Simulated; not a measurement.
Space group P4/mmm (No. 123). a = 3.508 Å, b = 3.508 Å, c = 8.038 Å, α = 90.00°, β = 90.00°, γ = 90.00°
| atom | site | symmetry | x | y | z |
| --- | --- | --- | --- | --- | --- |
| Ga | 2h | 4mm | 0.5000 | 0.5000 | 0.1582 |
| Ga | 2g | 4mm | 0.0000 | 0.0000 | 0.3299 |
| Ga | 1d | 4/mmm | 0.5000 | 0.5000 | 0.5000 |
| Mo | 1a | 4/mmm | 0.0000 | 0.0000 | 0.0000 |

Equation of state of this Ga5Mo structure (not necessarily the ground state), with shape and atoms relaxed at each volume where symmetry leaves them free. It has no gap at any of these volumes. These are results of DFT PBE, scalar-relativistic, plane waves, PAW, not measurements.

Plane waves to 420 eV, a k mesh through Γ of 10×10×4 on the computed 6-atom cell and Gaussian smearing (0.10 eV); no spin polarisation.

```tsv
V (Å³/atom)	E − E(largest V) (meV/atom)	P (GPa)
14.505	49.98	16.64
15.000	7.19	11.30
15.494	-20.45	6.83
15.989	-35.49	3.11
16.483	-40.10	0.00
16.978	-35.99	-2.59
17.472	-24.56	-4.76
18.131	0.00	-7.08
```

Fit a third-order Birch–Murnaghan equation, E = E0 + (9V0B0/16)·[(x − 1)³B0' + (x − 1)²(6 − 4x)] with x = (V0/V)^(2/3), to E(V).

V0 = 16.48 Å³/atom, B0 = 94 GPa, B0' = 5.0.

The cell was found from a proposed guess, not taken from experiment.

Time and hardware: of two of the runs behind this (PBE cell relaxation; inputs of 6 atoms), the shorter needed 78 s of wall time and the longer 1.7 min, on one thread of Intel Xeon Platinum 8259CL (Skylake/Cascade Lake). The hosts were shared with other jobs. The program was a development build.
